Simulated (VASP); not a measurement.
# MoS₂: G0W0 on PBE, by vacuum

MoS₂, sheet, 3 atoms in the cell. PBE, GW; PAW potentials Mo_sv_GW, S_GW (PBE set).

| Vacuum (Å) | Quasiparticle gap on the mesh (eV) | Gap of the starting point on the mesh (eV) | Quasiparticle gap at the zone centre (eV) | Starting gap at the zone centre (eV) | Correction of the gap between the band edges on the mesh (eV) | Time (s) |
|---|---|---|---|---|---|---|
| 6 | 2.36 | 1.73 | 3.58 | 2.87 | 0.64 | 92 |
| 9 | ? | ? | ? | ? | ? | 173 |
| 12 | 2.53 | 1.73 | 3.70 | 2.84 | 0.80 | 188 |
| 15 | 2.58 | 1.73 | 3.76 | 2.84 | 0.86 | 242 |

What would be expected in the open row?

Answer: Quasiparticle gap on the mesh (eV): 2.45, Gap of the starting point on the mesh (eV): 1.73, Quasiparticle gap at the zone centre (eV): 3.62, Starting gap at the zone centre (eV): 2.84, Correction of the gap between the band edges on the mesh (eV): 0.72.

Limits: the sum over empty states is short: their number is 0.6 times that of the plane waves under the response cutoff; the gaps are those between levels on the mesh, so a band edge that lies off it isn't seen; the Coulomb term isn't truncated, so periodic images screen the sheet at any of these heights, and a lone sheet's gap is wider.

## Input of the first row

INCAR.step1:
```
ALGO = Normal
EDIFF = 1E-8
ENCUT = 400
GGA = PE
ISMEAR = 0
KPAR = 4
LASPH = T
LCHARG = F
LREAL = F
LWAVE = T
NELM = 150
PREC = Accurate
SIGMA = 0.05
```

INCAR.step2, as INCAR.step1 but for:
```
- ALGO = Normal
- NELM = 150
+ ALGO = Exact
+ ISTART = 1
+ LOPTICS = T
+ NBANDS = 88
+ NELM = 1
```

INCAR.step3:
```
ALGO = EVGW0
ENCUT = 400
ENCUTGW = 80
GGA = PE
ISMEAR = 0
ISTART = 1
KPAR = 4
LASPH = T
LCHARG = F
LREAL = F
LWAVE = F
NBANDS = 88
NBANDSGW = 17
NELMGW = 1
NOMEGA = 96
OMEGAMAX = 20
PREC = Accurate
PRECFOCK = Fast
SIGMA = 0.05
```

KPOINTS:
```
k-points
0
Gamma
  6 6 1
```

POSCAR:
```
MoS2
1.0
    3.1690000000      0.0000000000      0.0000000000
   -1.5845000000     -2.7444345046      0.0000000000
    0.0000000000      0.0000000000     -9.1302960009
Mo S
1 2
Direct
    0.0000000000      1.0000000000      0.5000000000
    0.3333333334      0.6666666666      0.6714235771
    0.3333333334      0.6666666666      0.3285764229
```

Commands (each step's output is kept before the next begins):
```
cat potpaw_PBE.64/Mo_sv_GW/POTCAR potpaw_PBE.64/S_GW/POTCAR > POTCAR
cp INCAR.step1 INCAR
mpirun -np 4 vasp_std > vasp.out
cp INCAR.step2 INCAR
mpirun -np 4 vasp_std > vasp.out
cp INCAR.step3 INCAR
mpirun -np 4 vasp_std > vasp.out
```

VASP 6.6.1 took 92 s on 4 cores (Intel Xeon Platinum 8259CL @ 2.50GHz (Skylake/Cascade Lake)), a shared host.
